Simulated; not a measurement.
Ta₄Ge: a bulk modulus from differences

The cell was found from a proposed guess, not taken from experiment.

All numbers below come from DFT PBE, scalar-relativistic, plane waves, PAW. Plane waves to 420 eV, a 12×12×12 mesh through Γ for the 5-atom cell and 0.10 eV Gaussian smearing; no spin polarisation.

```
CELL_PARAMETERS angstrom
-1.70242 1.70242 7.57300
1.70242 -1.70242 7.57300
1.70242 1.70242 -7.57300
ATOMIC_POSITIONS crystal
Ta 0.19642 0.19642 0.00000
Ta 0.80358 0.80358 0.00000
Ta 0.40599 0.40599 0.00000
Ta 0.59401 0.59401 0.00000
Ge 0.00000 0.00000 0.00000
```

The cell was set to several volumes, with shape and atoms relaxed at each where symmetry leaves them free. Pressure is positive in compression, and energies count from the lowest row. No row has a gap on its mesh.

```
row  V (Å³/atom)  P (GPa)  ΔE (meV/atom)
  1       15.452    31.79          187.1
  2       15.978    21.91           99.3
  3       16.505        ?              ?
  4       17.032     6.21            9.8
  5       17.559     0.00            0.0
  6       18.085    -5.32            9.1
  7       18.612    -9.88           34.4
  8       19.314   -14.92           89.4
```

Task: Find B = −V·ΔP/ΔV from rows 4 and 6 and from rows 1 and 2, and from the two its slope B′ and its value B0 at zero pressure.

Result: Rows 4 and 6 give −(17.032 + 18.085)/2 × (-5.32 − (6.21))/(18.085 − 17.032) = 192.3 GPa at a mean pressure of 0.44 GPa. Rows 1 and 2 give −(15.452 + 15.978)/2 × (21.91 − (31.79))/(15.978 − 15.452) = 295.2 GPa at a mean pressure of 26.85 GPa. So B′ = (295.2 − 192.3)/(26.85 − (0.44)) = 3.90 and B0 = 192.3 − 3.90 × (0.44) = 190.6 GPa. A third-order Birch–Murnaghan fit to all the energies gives B0 = 191.4 GPa and B′ = 4.1.

Task: Estimate the pressure and energy of row 3.

Result: From row 5, V0 = 17.559 × (1 + (0.00)/190.6) = 17.559 Å³/atom. Murnaghan's form P = (B0/B′)·[(V0/V)^B′ − 1] gives (190.6/3.90) × [(17.559/16.505)^3.90 − 1] = 13.34 GPa; the computed pressure is 13.45 GPa, so the estimate is off by -0.11 GPa. The work of compression from row 4, with the mean of the two pressures, gives ΔE = 9.8 + (13.34 + 6.21)/2 × (17.032 − 16.505)/160.2 × 1000 = 42.0 meV/atom (1 eV/Å³ = 160.2 GPa); the computed value is 41.6 meV/atom.

Spin–orbit coupling, which can matter for Ta, is left out. All volumes keep the k mesh of the relaxed cell. Symmetry constrained the relaxation, so the result can be a saddle point.

Wall-clock times with 5 atoms in the input, where recorded: PBE cell relaxation (2 runs), 76 s to 3.6 min each; PBE fixed-volume relaxation (7 runs), 3.4 to 4.1 min each. They ran on one thread of AMD EPYC 7R43 (Zen 3). Launch command: `dft run input.yaml --threads 1 --pin off --max-ram 2560MiB --backend cpu --events-out ev --progress --plain --runs-dir out`. Each time covers all that its run computed. The hosts were shared, so the times are rough. The program was a development build.
